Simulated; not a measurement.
Si3Mo5 — coordination and ⁹⁷Mo quadrupole coupling

Cell: a COD entry, its atoms then relaxed with PBE in this cell.

```cif
data_Si3Mo5
_symmetry_space_group_name_H-M 'I4/mcm'
_symmetry_Int_Tables_number 140
_cell_length_a 9.6200
_cell_length_b 9.6200
_cell_length_c 4.9000
_cell_angle_alpha 90.000
_cell_angle_beta 90.000
_cell_angle_gamma 90.000
loop_
_atom_site_label
_atom_site_type_symbol
_atom_site_symmetry_multiplicity
_atom_site_Wyckoff_symbol
_atom_site_fract_x
_atom_site_fract_y
_atom_site_fract_z
Si1 Si 4 a 0.0000 0.0000 0.2500
Si3 Si 8 h 0.6674 0.1674 0.5000
Mo7 Mo 4 b 0.5000 0.0000 0.7500
Mo9 Mo 16 k 0.0767 0.2240 0.0000
```

One atom of each set is listed; the run and its k-mesh use a cell of 16 atoms with edges of 7.23, 7.23, 7.23 Å.

Level of theory: DFT, PBE, plane waves and PAW, with spin–orbit coupling, 420 eV cutoff, Γ-centred 8×8×8 k-points, Fermi–Dirac smearing 0.05 eV.

Q(⁹⁷Mo) = 255.0 mb.

**Question.** Order the Mo environments from the weakest to the strongest quadrupole coupling.
A. Mo7: 10 Mo at 2.45–3.02 Å, 4 Si at 2.59 Å
B. Mo9: 6 Si at 2.52–2.80 Å, 9 Mo at 2.71–3.22 Å

**Answer.** A (9.55 MHz, η = 0.00), B (28.5 MHz, η = 0.77).

An axis of threefold or higher order runs through Mo7, so V_zz lies along it and η is zero.

At this cell the principal stresses reach 5 GPa in size with PBE, which can matter for small gradients. With no gap above 0.1 eV, as in a metal, the gradients converge slowly in k; expect changes of a tenth or more on a denser mesh.

Cost: the run behind this (16 atoms in its input) took 3.2 min on 4 threads of Intel Xeon Platinum 8375C (Ice Lake), with a peak memory of 5 GiB. Command: `dft run input.yaml --threads 4 --pin off --max-ram 8192MiB --backend cpu --events-out ev --progress --plain --runs-dir out`. The host was shared with other jobs. The program was a development build.
